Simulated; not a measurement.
Level of theory: DFT PBE, scalar-relativistic, plane waves, PAW. Settings: cutoff 420 eV, Γ-centred meshes spaced at most about 0.3 Å⁻¹, and about 0.25 Å⁻¹ or finer for metals (2π included), Gaussian smearing. No spin polarisation.

Each guess is relaxed in cell and atoms at zero pressure, on a coarse mesh first where it starts far from rest and then on a converged one. The steps can't lower the symmetry of the start, but it can rise. Energies are static (0 K, no zero-point motion).

Two unrelaxed guesses for Zr4ScO:

A.

Space group F-43m (No. 216). a = 7.591 Å, b = 7.591 Å, c = 7.591 Å, α = 90.00°, β = 90.00°, γ = 90.00°
| atom | site | symmetry | x | y | z |
| --- | --- | --- | --- | --- | --- |
| Zr | 16e | .3m | 0.0897 | 0.4103 | 0.0897 |
| Sc | 4d | -43m | 0.2500 | 0.2500 | 0.7500 |
| O | 4c | -43m | 0.2500 | 0.2500 | 0.2500 |

B.

Space group P4/mmm (No. 123). a = 3.048 Å, b = 3.048 Å, c = 10.659 Å, α = 90.00°, β = 90.00°, γ = 90.00°
| atom | site | symmetry | x | y | z |
| --- | --- | --- | --- | --- | --- |
| Zr | 2h | 4mm | 0.5000 | 0.5000 | 0.1703 |
| Zr | 2g | 4mm | 0.0000 | 0.0000 | 0.6526 |
| Sc | 1a | 4/mmm | 0.0000 | 0.0000 | 0.0000 |
| O | 1d | 4/mmm | 0.5000 | 0.5000 | 0.5000 |

Question: Where do they end, and which end is lower?

Answer: B ends lower, by 0.57 eV/atom. A: F-43m at 18.2 Å³/atom → F-43m at 30.2 Å³/atom; B: P4/mmm at 16.5 Å³/atom → P4/mmm at 19.4 Å³/atom. Counting Sc or Zr atoms around O (for each partner element, those within 1.25 times its shortest distance or 1.15 times the sum of covalent radii, where it is the nearest in units of that sum or under 1.3), the end of A has O 4 and the end of B has O 8. End of A. Conventional cell: a = 8.984 Å. Around Zr lie 1 O at 2.08 Å, 3 Zr at 2.95 Å, 3 Zr at 3.40 Å and 3 Sc at 3.70 Å; Sc has 12 Zr at 3.70 Å; O is surrounded by 4 Zr at 2.08 Å. End of B. Conventional cell: a = 2.993 Å, c = 13.009 Å. Around Zr on its first site lie 4 Zr at 2.99 Å, 4 Zr at 3.23 Å and 4 Sc at 3.33 Å; around Sc lie 4 Sc at 2.99 Å and 8 Zr at 3.33 Å; O is surrounded by 8 Zr at 2.58 Å and 4 O at 2.99 Å; 1 more site not described.

Ends held by symmetry can be saddle points. A magnetic state wasn't ruled out in cells without spin, among them P4/mmm, F-43m.
